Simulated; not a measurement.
The cell is Al2InAs3, ordered on the zincblende lattice (I-4m2) with 6 atoms a cell; cell and atoms were relaxed with r2SCAN. Space group I-4m2 (No. 119), tetragonal; a = 4.109 Å, c = 17.482 Å in the conventional setting, 24.60 Å³ an atom. Around Al lie 4 As at 2.47–2.48 Å; around As lie 4 Al at 2.48 Å; around As lie 2 Al at 2.47 Å and 2 In at 2.61 Å; around In lie 4 As at 2.61 Å.

```yaml
crystal:
  lattice:
    - [-2.05461, 2.05461, 8.74084]
    - [2.05461, -2.05461, 8.74084]
    - [2.05461, 2.05461, -8.74084]
  atoms:
    - { symbol: Al, position: [0.82946, 0.82946, 0.00000] }
    - { symbol: As, position: [0.25000, 0.75000, 0.50000] }
    - { symbol: Al, position: [0.17054, 0.17054, 0.00000] }
    - { symbol: As, position: [0.59249, 0.09249, 0.50000] }
    - { symbol: In, position: [0.50000, 0.50000, 0.00000] }
    - { symbol: As, position: [0.90751, 0.40751, 0.50000] }
```

The questions ask for values computed with an electronic-structure code on this geometry. These are computed values for a non-magnetic cell that may be hypothetical; none is a measurement.

Given (8×8×8 mesh): The PBE gap is direct at Γ: 1.04 eV.

**Question.** What does PBE+SOC give for the gap (8×8×8 mesh)?

**Answer.** PBE+SOC gives a direct gap of 0.94 eV at Γ. The gap differs by -0.10 eV from PBE's.

**Question.** What does r2SCAN give for the gap (8×8×8 mesh)?

**Answer.** The r2SCAN gap is direct at Γ: 1.58 eV. The gap differs by +0.54 eV from PBE's.

**Question.** How does the gap change from PBE to HSE06 (6×6×6)?

**Answer.** With HSE06 the gap is 1.85 eV and direct, at Γ. The gap differs by +0.81 eV from PBE's.

**Question.** Estimate the gap with PBE0 on 6×6×6.

**Answer.** PBE0 gives a direct gap of 2.44 eV at Γ. The gap differs by +1.40 eV from PBE's.

**Question.** Roughly how does the cost of the PBE0 run (6×6×6) compare with r2SCAN's (8×8×8)?

**Answer.** About 21 times as much (30 core-minutes against 90 core-seconds, on 4 threads of Arm Neoverse V2, with other jobs on the host).

**Question.** What do these levels agree on?

**Answer.** r2SCAN covers 66 % of the step from PBE to HSE06, while HSE06 needs about 19 times r2SCAN's rough cost (on a coarser mesh). Spin-orbit coupling moves the least or the direct gap by up to 0.10 eV, so it has to be included where a tenth of an eV counts. All these functionals give a gap of the same kind, direct.

Only the levels marked +SOC include spin-orbit coupling.
